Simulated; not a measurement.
Theory: DFT PBE, scalar-relativistic, plane waves, PAW. All cells share a 420 eV cutoff and Γ-centred k meshes spaced about 0.3 Å⁻¹ or finer (0.25 for metals, 2π included). No spin polarisation.

All energies are static (0 K, no zero-point motion).

Compare these two cells of ScAl₂N₃, each relaxed at this level.

A.

```
Sc Al N
1.0
    -1.48674    2.16249    4.45927
     1.48674   -2.16249    4.45927
     1.48674    2.16249   -4.45927
Sc Al N
1 2 3
Direct
  0.00000 0.00000 0.00000
  0.66804 0.66804 0.00000
  0.33197 0.33197 0.00000
  0.82048 0.32048 0.50000
  0.17952 0.67952 0.50000
  0.50000 0.00000 0.50000
```

B.

```
Sc Al N
1.0
     3.15348    0.00000    0.00000
    -1.57674    2.73099    0.00000
     0.00000    0.00000    8.00092
Sc Al N
1 2 3
Cartesian
  0.0000 0.0000 1.7940
  1.5767 0.9103 4.5555
  0.0000 0.0000 7.0886
  1.5767 0.9103 2.6977
  0.0000 0.0000 5.2074
  0.0000 1.8207 7.8602
```

Task: Which is lower in energy, and by how much?

Result: A is lower, by 10 meV/atom. A has Sc and Al ordered on rock salt sites, space group Immm (No. 71), 9.6 Å³/atom and a gap of 1.39 eV on its mesh; B has space group P3m1 (No. 156), 11.5 Å³/atom and a gap of 3.26 eV. Counting N atoms around Al and Sc (those within 1.25 times the shortest such distance or 1.15 times the sum of covalent radii, 1.27 where that leaves under three; a plus sign parts nearer from farther groups), A has Sc 6, Al 6 and B has Sc 3+3, Al 4. The denser one is the lower, and pressure would at first widen the difference. In A, around Sc lie 6 N at 2.16–2.18 Å, 10 Al at 2.96–3.02 Å and 2 Sc at 2.97 Å; Al is surrounded by 6 N at 2.01–2.16 Å, 5 Sc at 2.96–3.02 Å and 7 Al at 2.97–3.00 Å; N on a site of symmetry mm2 is surrounded by 2 Al at 2.01 Å, 2 Al at 2.16 Å and 2 Sc at 2.18 Å; 1 more site not described. In B, Sc has 3 N at 2.03 Å, 3 N at 2.66 Å and 1 Al at 2.71 Å; Al on its first site has 4 N at 1.86–1.93 Å; N on its first site is surrounded by 1 Al at 1.86 Å and 3 Sc at 2.03 Å; 3 more sites not described. Both come from trial cells of a structure search, whose lowest cell (Cmc2_1, 11.7 Å³/atom) lies 112 meV/atom below the lower of the two.

Kohn–Sham gaps at this level usually fall short of measured ones. Cells relaxed within their symmetry can be saddle points. Some candidate types were left out of the draw beforehand, so a known form may be missing.

Time and hardware: 3 of the runs behind this (PBE cell relaxation; inputs of 6 to 12 atoms) took 33 to 66 s of wall time each, on one thread of Intel Xeon 6975P-C (Granite Rapids). Launch command: `dft run input.yaml --threads 1 --pin off --max-ram 2560MiB --backend cpu --events-out ev --progress --plain --runs-dir out`. The hosts were shared with other jobs. The program was a development build.
